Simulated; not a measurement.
# ZrTiO4: one candidate of a structure search

Where does this trial cell of ZrTiO4 go when cell and atoms are let free?

Program: an electronic-structure code. Level of theory: DFT PBE, scalar-relativistic, plane waves, PAW. These are calculated values, not measurements.

### 1 The system as given

Symmetry: I-4m2, No. 119, tetragonal system. The conventional cell has a = 3.917 Å, b = 3.917 Å, c = 10.252 Å, α = 90.00°, β = 90.00°, γ = 90.00°. Zr (site symmetry -4m2) is surrounded by 6 O at 2.04 to 2.19 Å. Around Ti (site symmetry -4m2) lie 6 O at 1.98 to 1.99 Å. O (site symmetry 2mm) has 1 Ti at 1.98 Å and 2 Zr at 2.04 Å in its first shell of neighbours. O (site symmetry 2mm) has 2 Ti at 1.99 Å and 1 Zr at 2.19 Å in its first shell of neighbours.

Coordinates:

```
CELL_PARAMETERS angstrom
-1.95844 1.95844 5.12599
1.95844 -1.95844 5.12599
1.95844 1.95844 -5.12599
ATOMIC_POSITIONS crystal
Zr 0.75000 0.25000 0.50000
Ti 0.00000 0.00000 0.00000
O 0.19354 0.19354 0.00000
O 0.96329 0.46329 0.50000
O 0.53671 0.03671 0.50000
O 0.80646 0.80646 0.00000
```

The start is the relaxed end of an invented cell (made as: elements ordered on the sites of the TiO2 type, Zr/Ti on Ti (I-4m2, No. 119)), taken up again for a closer look.

### 2 A first look at the guess

input.yaml reads:

```yaml
crystal:
  lattice:
    - [-1.9584361, 1.9584361, 5.1259942]
    - [1.9584361, -1.9584361, 5.1259942]
    - [1.9584361, 1.9584361, -5.1259942]
  atoms:
    - { symbol: Zr, position: [0.75, 0.25, 0.5] }
    - { symbol: Ti, position: [0.0, 0.0, 0.0] }
    - { symbol: O, position: [0.19354, 0.19354, 0.0] }
    - { symbol: O, position: [0.963287, 0.463287, 0.5] }
    - { symbol: O, position: [0.536713, 0.036713, 0.5] }
    - { symbol: O, position: [0.80646, 0.80646, 0.0] }
basis:
  ecutwfc: 420
kpoints:
  mp_grid: { grid: [6, 6, 6] }
hamiltonian:
  xc: pbe
scf:
  occupations: { method: gaussian, width: 0.1 }
  lower_state_search: "off"
output:
  forces: true
  stress: true
  eigenvalues: true
```

On the command line:

```
dft run input.yaml --threads 4 --pin off --max-ram 8192MiB --backend cpu --events-out ev --progress --plain --runs-dir out
```

The log of the run, cut to the lines that bear on the results:

```text
[...]
SCF converged after 8 iterations
Free energy (F): -8962.590851 eV
[...]
E sigma→0 (E₀):  -8962.590851 eV
Fermi energy:    8.282669 eV
[...]
--- Forces (eV/Å), atoms counted from 1 ---
  atom   1  Zr    -0.00000000     0.00000000     0.00000000
  atom   2  Ti    -0.00000000     0.00000000    -0.00000000
  atom   3  O      0.00000000     0.00000000     0.00062406
  atom   4  O      0.00000000     0.00000000     0.00162687
  atom   5  O      0.00000000     0.00000000    -0.00162687
  atom   6  O     -0.00000000     0.00000000    -0.00062406
[...]
--- Stress (GPa, compression-positive) ---
       -0.022171       0.000000       0.000000
        0.000000      -0.022171       0.000000
        0.000000       0.000000       0.003735
  P = ⅓ Tr σ = -0.0135 GPa (-0.135 kbar)
--- Band table (eV; the first three rows and the last of 30) ---
[...]
```

Wall time 1.7 s (4 threads of Arm Neoverse V2, shared host); peak memory 0.38 GiB.

Read-out: pressure 0.0 GPa, largest force 0.00 eV/Å, gap on this mesh 2.22 eV. The relaxation goes to the converged mesh at once.

### 3 Full relaxation

input.yaml: that of step 2 with these lines changed.

```diff
@@ -15,3 +15,3 @@
 kpoints:
-  mp_grid: { grid: [6, 6, 6] }
+  mp_grid: { grid: [10, 10, 10] }
 hamiltonian:
@@ -19,4 +19,3 @@
 scf:
-  occupations: { method: gaussian, width: 0.1 }
-  lower_state_search: "off"
+  occupations: { method: gaussian, width: 0.02 }
 output:
@@ -25 +24,10 @@
   eigenvalues: true
+  write_density: true
+  write_potential: true
+  elf: true
+  volumetric_format: npy
+relax:
+  adjacent_minimum: "off"
+  f_tol: 0.01
+  max_steps: 80
+  cell: { stress_tol: 0.05 }
```

On the command line:

```
dft run input.yaml --threads 4 --pin off --max-ram 8192MiB --backend cpu --events-out ev --progress --plain --runs-dir out
```

The log of the run, cut to the lines that bear on the results:

```text
Warning: RAYON_NUM_THREADS=4 ignored (pool sized by the plan → 4); use --threads N
[...]
Pseudopotentials: kind: paw
Pseudopotential: Zr, paw, valence charge 12, recommended cutoff 420 eV (normal), Zr.paw
Pseudopotential: Ti, paw, valence charge 12, recommended cutoff 420 eV (normal), Ti.paw
Pseudopotential: O, paw, valence charge 6, recommended cutoff 420 eV (normal), O.paw
Functional definition: PBE
[...]
Crystal: 6 atoms, lattice volume = 78.642 Å³
Basis set: ecut = 420 eV, 1573 PW (Γ), exchange–correlation on 80×80×80 points (8 copies of the dense FFT grid, shifted against one another)
Bands: 30, of which v1, the nominal top of the filled ones, is band 24 counted from 1 (23 counted from 0)
Symmetry: 8 space group operations
Space group: I-4m2 (ITA 119), of the structure as read, at distance tolerance 4.3e-5 Å
k-points: 102 of 1000 (time reversal used)
[...]
       -0.020267       0.000000       0.000000
        0.000000      -0.020267       0.000000
        0.000000       0.000000       0.002883
  P = ⅓ Tr σ = -0.0126 GPa (-0.126 kbar)
--- Band table (eV; the first three rows and the last of 102) ---
[...]
--- Relaxed structure (1 steps of the walk, 1 accepted, 1 SCFs on fresh bases) ---
  F+E_penalty+E_count = -8962.59076951 eV   max|allowed force component| = 1.841e-3 eV/Å   (the final SCF, on the basis selected at the relaxed cell)
  cell:  # Å, volume = 78.6424 Å³
    - [-1.9584361, 1.9584361, 5.1259942]
    - [1.9584361, -1.9584361, 5.1259942]
    - [1.9584361, 1.9584361, -5.1259942]
  atoms:
    - { symbol: Zr, position: [0.7499999999999999, 0.25, 0.49999999999999994] }
    - { symbol: Ti, position: [0.0, 0.0, 0.0] }
    - { symbol: O, position: [0.19353999999999996, 0.19353999999999996, 0.0] }
    - { symbol: O, position: [0.9632869999999998, 0.4632869999999999, 0.49999999999999994] }
    - { symbol: O, position: [0.536713, 0.036712999999999996, 0.49999999999999994] }
    - { symbol: O, position: [0.8064599999999998, 0.8064599999999998, 0.0] }
```

It took 15 s on 4 threads of Arm Neoverse V2, shared host; peak memory 0.55 GiB.

The steps of the relaxation:

| step | energy from step 1 (eV/cell) | largest force component (eV/Å) | pressure (GPa) | volume (Å³) |
| --- | --- | --- | --- | --- |
| 1 | 0.0000 | 0.0019 | -0.01 | 78.64 |
| 2 | 0.0000 | 0.0018 | -0.01 | 78.64 |

Step 1 is the start. Step 2 repeats the geometry before it on a plane-wave basis chosen anew for that cell, so its energy need not be comparable with the rows above.

Lengths and angles in the start's conventional setting:

|  | before | after | change |
| --- | --- | --- | --- |
| a (Å) | 3.917 | 3.917 | 0.0 % |
| b (Å) | 3.917 | 3.917 | 0.0 % |
| c (Å) | 10.252 | 10.252 | 0.0 % |
| volume (Å³/atom) | 13.11 | 13.11 | 0.0 % |
| shortest distance (Å) | 1.984 | 1.984 | 0.0 % |
| space group (0.01 Å) | I-4m2 | I-4m2 | same |

Forces and stress were held to the start's 8 operations: a distortion of lower symmetry was not tested.

Axes a, b and c in the maps are those of this run's conventional cell (a, b, c = 3.917, 3.917, 10.252 Å).

Density in a lattice plane of the grid's cell (edges 3.92 and 10.25 Å, at 0.000 of the third edge), which holds Zr and Ti and O.

Ten even steps from '0' (0.01 e/Å³) to '9' (9.99 e/Å³):
```
5200474002
0000111000
3200000002
7400232004
2101424101
0000232000
0000000000
0000111000
0000474000
0000242000
0000000000
0000000000
0000000000
0000000000
2100000001
7400000004
3200000002
0000000000
5200000002
9710242017
```
Columns run along the first of these edges and rows up along the second, over one cell in 10 and 20 even steps from the bottom left corner. Atoms in the plane (fractional): Zr at (0.50, 0.75), Ti at (0.00, 0.00), O at (0.00, 0.19), O at (0.50, 0.96), O at (0.50, 0.54), O at (0.00, 0.81).

ELF in the same plane.

Ten even steps from ' ' (0.00) to '@' (0.84):
```
##**..%%%%==%%%%..**
--::..==%%@@%%==..::
%%@@**  ..--..  **@@
--%%##--@@%%@@--##%%
@@@@--%%##  ##%%--@@
**==  **@@%%@@**  ==
      ..::--::..    
    --##@@@@@@##--  
    ++@@@@==@@@@++  
    --%%@@%%@@%%--  
      ==##%%##==    
        ......      
                    
**++::          ::++
@@@@%%::      ::%%@@
--%%@@++      ++@@%%
%%@@%%--      --%%@@
----..    ..    ..--
####..::##%%##::..##
  **==**@@%%@@**==**
```
Columns run along the first of these edges and rows up along the second, over one cell in 10 and 20 even steps from the bottom left corner. Atoms in the plane (fractional): Zr at (0.50, 0.75), Ti at (0.00, 0.00), O at (0.00, 0.19), O at (0.50, 0.96), O at (0.50, 0.54), O at (0.00, 0.81).

Both are smooth fields of the valence electrons: close to the nuclei they are not physical.

Maxima of ELF outside the ion cores: 0.84 in the shell around O, 0.6 Å from O.

### 4 Variant: xc_grid 4, scf.algorithm direct_min

input.yaml: that of step 3 with these lines changed.

```diff
@@ -14,2 +14,3 @@
   ecutwfc: 420
+  xc_grid: 4
 kpoints:
@@ -20,10 +21,7 @@
   occupations: { method: gaussian, width: 0.02 }
+  algorithm: direct_min
 output:
   forces: true
+  eigenvalues: true
   stress: true
-  eigenvalues: true
-  write_density: true
-  write_potential: true
-  elf: true
-  volumetric_format: npy
 relax:
```

On the command line:

```
dft run input.yaml --threads 4 --pin off --max-ram 8192MiB --backend cpu --events-out ev --progress --plain --runs-dir out
```

The log of the run:

```text
Warning: RAYON_NUM_THREADS=4 ignored (pool sized by the plan → 4); use --threads N
basis.fft_grid_basis auto: the FFT boxes are laid along the combinations [[1, 0, 1], [0, 1, 1], [0, 0, 1]] of the cell's own vectors, 3.917, 3.917 and 5.826 Å long. The dense box has 27×27×40 points. Along the cell's own vectors, as sized, it would have 40×40×40, 2.19 times as many. Of the 8 symmetry operations that the crystal satisfies within crystal.symmetry.tolerance (time reversal apart; of a slab, those that keep its plane) the dense box along the cell's own vectors carries 8, and the one as laid loses 6 of those. basis.fft_grid_basis: typed keeps the cell's own vectors: state it where this run's energies or levels are differenced outside the engine with another run's, or held beside a run that keeps those vectors.
Engine: dft, aarch64-unknown-linux-gnu
Pseudopotentials: kind: paw
Pseudopotential: Zr, paw, valence charge 12, recommended cutoff 420 eV (normal), Zr.paw
Pseudopotential: Ti, paw, valence charge 12, recommended cutoff 420 eV (normal), Ti.paw
Pseudopotential: O, paw, valence charge 6, recommended cutoff 420 eV (normal), O.paw
Functional definition: PBE
  parameter kappa = 0.804
  parameter beta = 0.06672455060314922
  exchange = pbe_x(kappa = kappa, mu = beta*pi^2/3)
  correlation = pbe_c(beta = beta)
Crystal: 6 atoms, lattice volume = 78.642 Å³
Basis set: ecut = 420 eV, 1573 PW (Γ), FFT grids on a1+a3, a2+a3, a3, exchange–correlation on 108×108×160 points (64 copies of the dense FFT grid, shifted against one another)
Bands: 30, of which v1, the nominal top of the filled ones, is band 24 counted from 1 (23 counted from 0)
Symmetry: 8 space group operations
Space group: I-4m2 (ITA 119), of the structure as read, at distance tolerance 4.3e-5 Å
k-points: 102 of 1000 (time reversal used)
Non-local potential: Zr, projectors of the file, l = 0: 3, l = 1: 2, l = 2: 2, l = 3: 2
Non-local potential: Ti, projectors of the file, l = 0: 3, l = 1: 2, l = 2: 3, l = 3: 1
Non-local potential: O, projectors of the file, l = 0: 2, l = 1: 2, l = 2: 1
PAW form: soft (Blöchl's): semilocal exchange-correlation on the pseudo side does not see the compensation charge
PAW one-centre angular grid: Zr, 590 points (default); XC on 64 Gauss nodes
PAW one-centre angular grid: Ti, 590 points (default); XC on 64 Gauss nodes
PAW one-centre angular grid: O, 110 points (default); XC on 64 Gauss nodes
Initial density: superposition of atomic densities (neutral atoms: chi_scale 0, normalization atom), corrected by the library's trained network
Initial wavefunctions: pseudopotential atomic-orbital guess
Functional: x = pbe(κ = 0.804, μ = 0.2195149727645171), c = pbe(β = 0.06672455060314922)
SCF iter   1: F=—  HF=-8962.587655 eV  |F-HF|=—  |Δ(HF+E_count)|=         —  Δρ=2.87e-3  dr2=2.56e-3  ethr=1.77e-3  ⟨swp⟩=5.2  Hψ=13322  notcnv=0
preconditioner: auto → Resta (q_TF=auto, 2.513 Å⁻¹)  ε∞=4.8  [insulator: Δε(μ)=2.205 eV  Ē_g=13.227 eV  σ=0.020 eV  W_gap=1.00  n_scr=24 (ndim 8)  ℏωp=25.8 eV  f_vac=0.119  D(μ)=0.00/eV (n_scr^D=0)  ε∞_Penn≈4.8]
SCF iter   2: F=—  HF=-8962.591210 eV  |F-HF|=—  |Δ(HF+E_count)|=   3.55e-3  Δρ=1.21e-3  dr2=1.43e-3  ethr=5.33e-6  ⟨swp⟩=5.6  Hψ=10772  notcnv=0  defer=99
SCF iter   3: F=—  HF=-8962.590892 eV  |F-HF|=—  |Δ(HF+E_count)|=   3.18e-4  Δρ=5.32e-4  dr2=3.01e-4  ethr=2.97e-6  ⟨swp⟩=4.5  Hψ=7388  notcnv=0  defer=176
iter 4 solved again at ethr=5.01e-8 eV; its pass at ethr=6.26e-7 eV (dr2=2.40e-5 eV) is discarded
SCF iter   4: F=—  HF=-8962.590818 eV  |F-HF|=—  |Δ(HF+E_count)|=   7.37e-5  Δρ=1.98e-4  dr2=2.81e-5  ethr=5.01e-8  ⟨swp⟩=3.4  Hψ=12136  notcnv=0  defer=12
eigensolver tolerance schedule calibrated: the retry pair's looser diagonalisation under-reported the residual by θ = 0.14 (0.13/decade); ethr = c·dr2/N_el runs at the constant in force after the calibration composes with the one it found (an armed cap, an earlier calibration), c = 5.8e-2
SCF iter   5: F=—  HF=-8962.590812 eV  |F-HF|=—  |Δ(HF+E_count)|=   5.69e-6  Δρ=5.74e-5  dr2=3.29e-6  ethr=3.38e-8  ⟨swp⟩=3.1  Hψ=6644  notcnv=0  defer=8
SCF iter   6: F=—  HF=-8962.590812 eV  |F-HF|=—  |Δ(HF+E_count)|=   8.12e-7  Δρ=2.80e-5  dr2=5.70e-7  ethr=3.95e-9  ⟨swp⟩=3.1  Hψ=6404  notcnv=0  defer=5
SCF iter   7: F=-8962.590811 eV  HF=-8962.590812 eV  |F-HF|=2.26e-8  |Δ(HF+E_count)|=   1.05e-7  Δρ=5.67e-6  dr2=2.52e-8  ethr=6.85e-10  ⟨swp⟩=3.1  Hψ=5967  notcnv=0  defer=4
SCF 1 converged in 7 iterations: F = -8962.590811 eV  dr2 = 2.52e-8
  Residual-converged pass: ⟨swp⟩=3.2  Hψ=7232  notcnv=0  max |occ|·‖R‖ = 6.6e-6 eV (tolerance 6.7e-6 eV)  dr2=3.69e-8  dr2_onsite=1.92e-9  max |Δocc| = 0.0e0
relax step   1: F+E_penalty+E_count = -8962.59081149 eV  Δ(F+E_penalty+E_count) = +0.000e0 eV  max|allowed force component| = 1.903e-3 eV/Å  Δτ_max = 0.0000 Å  P = -0.013 GPa  Ω = 78.642 Å³  (7 SCF iters, dr2 threshold 1.00e-7 eV, accepted)
Initial density: handed on by an earlier stage of this run
Initial wavefunctions: pseudopotential atomic-orbital guess (no wavefunctions were taken with the density)
iter 1 solved again at ethr=4.35e-6 eV; its pass at ethr=1.00e-1 eV (dr2=2.09e-3 eV) is discarded
SCF iter   1: F=—  HF=-8962.590809 eV  |F-HF|=—  |Δ(HF+E_count)|=         —  Δρ=2.31e-5  dr2=2.70e-7  ethr=4.35e-6  ⟨swp⟩=12.4  Hψ=25780  notcnv=0
eigensolver tolerance schedule: the retry pair's looser diagonalisation over-reported the residual by 7738.22 of it (diagonalisation noise at 0.51 of the residual, at the tolerance the schedule requests for it); recorded, not acted on — ethr = c·dr2/N_el stays at c = 1.0e-1
preconditioner: auto → Resta (q_TF=auto, 2.513 Å⁻¹)  ε∞=4.8  [insulator: Δε(μ)=2.220 eV  Ē_g=13.235 eV  σ=0.020 eV  W_gap=1.00  n_scr=24 (ndim 8)  ℏωp=25.8 eV  f_vac=0.120  D(μ)=0.00/eV (n_scr^D=0)  ε∞_Penn≈4.8]
SCF iter   2: F=—  HF=-8962.590812 eV  |F-HF|=—  |Δ(HF+E_count)|=   2.74e-6  Δρ=4.22e-5  dr2=9.65e-7  ethr=5.62e-10  ⟨swp⟩=5.4  Hψ=11258  notcnv=0
SCF iter   3: F=—  HF=-8962.590812 eV  |F-HF|=—  |Δ(HF+E_count)|=   1.28e-7  Δρ=2.27e-5  dr2=4.90e-7  ethr=5.62e-10  ⟨swp⟩=4.5  Hψ=8715  notcnv=0
SCF iter   4: F=—  HF=-8962.590812 eV  |F-HF|=—  |Δ(HF+E_count)|=   1.22e-7  Δρ=6.72e-6  dr2=3.22e-8  ethr=5.62e-10  ⟨swp⟩=2.2  Hψ=5534  notcnv=0
iter 5 solved again at ethr=3.81e-12 eV; its pass at ethr=6.70e-11 eV (dr2=1.83e-9 eV) is discarded
SCF iter   5: F=—  HF=-8962.590812 eV  |F-HF|=—  |Δ(HF+E_count)|=   6.57e-9  Δρ=1.40e-6  dr2=1.87e-9  ethr=3.81e-12  ⟨swp⟩=3.8  Hψ=12473  notcnv=0
SCF iter   6: F=-8962.590812 eV  HF=-8962.590812 eV  |F-HF|=1.09e-11  |Δ(HF+E_count)|=  5.38e-10  Δρ=1.47e-7  dr2=1.49e-11  ethr=3.81e-12  ⟨swp⟩=2.8  Hψ=5709  notcnv=0
SCF 2 converged in 6 iterations: F = -8962.590812 eV  dr2 = 1.49e-11
  Residual-converged pass: ⟨swp⟩=4.0  Hψ=9164  notcnv=0  max |occ|·‖R‖ = 1.5e-7 eV (tolerance 1.6e-7 eV)  dr2=4.04e-11  dr2_onsite=1.99e-12  max |Δocc| = 0.0e0
relax step   2: F+E_penalty+E_count = -8962.59081150 eV  Δ(F+E_penalty+E_count) = -1.606e-8 eV  max|allowed force component| = 1.843e-3 eV/Å  Δτ_max = 0.0000 Å  P = -0.013 GPa  Ω = 78.642 Å³  stress off target by 2.03e-2 GPa  SCF on the basis re-selected at this cell (its energy is not comparable with the rows above)  (6 SCF iters)
basis re-selected at this cell: Δ(F+E_penalty+E_count) = -1.606e-8 eV, ΔP = +0.000 GPa vs the last step (what re-selecting the basis moved, of the pressure what is left beyond the Pulay correction that the steps carried, after the strain that the cell walked since its last selection, with what the two solves' SCF thresholds leave and, on support functions, any second-order correction that the steps lacked; it is no measure of the basis error at this ecutwfc). This SCF's stress stands 2.03e-2 GPa from its target on what of the cell is left free (relax.cell.stress_tol is 5.00e-2 GPa) and its largest allowed force component is 1.84e-3 eV/Å (relax.f_tol is 1.00e-2 eV/Å): within both
SCF converged after 6 iterations
Stability not checked: this state was not tested for a lower state beside it, because a direct minimisation reached the state, and no test of it is asked (direct_minimisation; see scf.lower_state_search)
Free energy (F): -8962.590812 eV
Harris-Foulkes:  -8962.590812 eV  (|F-HF|=1.09e-11)
Internal energy: -8962.590812 eV  (E = F + TS)
E sigma→0 (E₀):  -8962.590812 eV
Fermi energy:    8.281210 eV
--- Per-component energies (eV) ---
  E_band       = -403.287749
  E_kinetic    = 1307.710273
  E_local      = -3497.292505  (includes V_loc(G=0)·N_el)
  E_nonlocal   = 269.514339
  E_hartree    = 1298.432954
  E_xc         = -556.914837
  E_vxc        = -692.767720  (∫ρ·V_xc dr)
  E_paw        = -4629.500705  (= ΣΔE_a)
  E_vpaw       = -387.328298  (= ΣTr[D̂ρ^β])
  E_aug_tail   = 0.010041  (compensation charges beyond the density's cutoff)
  E_ewald      = -3154.550373
  E_smearing   = -0.000000  (= −TS)
  E_closure    = 0.000000  (closes the sum)
  Σ components = -8962.590812   (vs F -8962.590812, Δ=0.00e0)
--- Forces (eV/Å), atoms counted from 1 ---
  atom   1  Zr    -0.00000000     0.00000000     0.00000000
  atom   2  Ti    -0.00000000     0.00000000    -0.00000000
  atom   3  O      0.00000000     0.00000000     0.00045128
  atom   4  O      0.00000000     0.00000000     0.00184264
  atom   5  O      0.00000000     0.00000000    -0.00184264
  atom   6  O     -0.00000000     0.00000000    -0.00045128
  max |Σ_I F_I| component: 2.08e-17 eV/Å
--- Stress (GPa, compression-positive) ---
       -0.020266       0.000000       0.000000
        0.000000      -0.020266       0.000000
        0.000000       0.000000       0.002904
  P = ⅓ Tr σ = -0.0125 GPa (-0.125 kbar)
--- Band table (eV; the first three rows and the last of 102) ---
  k-point 0: bands = ["-49.4116", "-40.2987", "-25.7391", "-25.5768", "-25.5768", "-18.5154", "-18.4525", "-18.4525", "-10.2439", "-9.5471", "-9.3157", "-8.6683", "3.0062", "3.5134", "3.5134", "3.8984", "5.1351", "5.1351", "5.3356", "6.1781", "6.1781", "6.1870", "6.7249", "6.7249", "9.3912", "10.7238", "10.7238", "11.2227", "11.6957", "12.2765"]
  k-point 1: bands = ["-49.4114", "-40.2973", "-25.7385", "-25.5819", "-25.5819", "-18.5314", "-18.4899", "-18.4657", "-10.1360", "-9.4622", "-9.2540", "-8.6446", "2.9484", "3.3169", "3.4410", "4.0105", "4.8747", "5.2108", "5.4651", "5.9687", "5.9740", "6.2633", "6.3524", "6.7947", "9.6909", "10.4757", "10.5409", "11.5170", "12.1643", "12.4164"]
  k-point 2: bands = ["-49.4108", "-40.2937", "-25.7369", "-25.5953", "-25.5950", "-18.5984", "-18.5842", "-18.4729", "-9.8481", "-9.2377", "-9.0948", "-8.5816", "2.7953", "3.0320", "3.3389", "4.1280", "4.4355", "5.1884", "5.3079", "5.4829", "5.6223", "5.7503", "6.4349", "6.9365", "10.1090", "10.2765", "10.5042", "12.0146", "12.4520", "12.6744"]
  k-point 101: bands = ["-49.4116", "-40.2990", "-25.7336", "-25.5770", "-25.5770", "-18.5401", "-18.4518", "-18.4518", "-9.8591", "-9.8168", "-9.1200", "-8.9801", "3.2261", "3.5511", "3.5511", "3.5720", "5.0782", "5.0782", "5.5236", "5.9804", "5.9804", "6.0670", "6.9628", "6.9628", "9.4648", "10.6923", "10.6923", "11.1103", "11.6274", "12.1307"]
--- Relaxed structure (1 steps of the walk, 1 accepted, 1 SCFs on fresh bases) ---
  F+E_penalty+E_count = -8962.59081150 eV   max|allowed force component| = 1.843e-3 eV/Å   (the final SCF, on the basis selected at the relaxed cell)
  cell:  # Å, volume = 78.6424 Å³
    - [-1.9584361, 1.9584361, 5.1259942]
    - [1.9584361, -1.9584361, 5.1259942]
    - [1.9584361, 1.9584361, -5.1259942]
  atoms:
    - { symbol: Zr, position: [0.7499999999999999, 0.25, 0.49999999999999994] }
    - { symbol: Ti, position: [0.0, 0.0, 0.0] }
    - { symbol: O, position: [0.19353999999999996, 0.19353999999999996, 0.0] }
    - { symbol: O, position: [0.9632869999999998, 0.4632869999999999, 0.49999999999999994] }
    - { symbol: O, position: [0.536713, 0.036712999999999996, 0.49999999999999994] }
    - { symbol: O, position: [0.8064599999999998, 0.8064599999999998, 0.0] }
```

Wall time 32 s (4 threads of Arm Neoverse V2, shared host); peak memory 0.81 GiB.

| run | ending | energy change | pressure (GPa) | gap (eV) | force (eV/Å) | cycles | time |
| --- | --- | --- | --- | --- | --- | --- | --- |
| step 3 | converged | 0 | 0.0 | 2.22 | 0.00 | - | 15 s |
| variant | converged | 0.0 meV/atom | 0.0 | 2.22 | 0.00 | - | 32 s |

Changing the numerical grids and solver leaves the energy as it was (0.0 meV/atom).

### 5 Results

```
                                                              quantity                                                                       value
                                symmetry at the end (tolerance 0.02 Å)                                                 space group I-4m2 (No. 119)
                                                     conventional cell  a = 3.917 Å, b = 3.917 Å, c = 10.252 Å, α = 90.00°, β = 90.00°, γ = 90.00°
                                                                volume                                                               13.11 Å³/atom
energy over the elements (uncorrected; H, N, O, F and Cl as molecules)                                                               -3.20 eV/atom
                                                       gap on the mesh                                                                     2.22 eV
```

**Reading.** The space group I-4m2 (No. 119) is kept, at nearly the size of the first guess. It lies below the elements, which doesn't yet make it stable: competing phases were not computed in this session. No finished test with a distortion of lower symmetry is shown, so the end may be a saddle point.
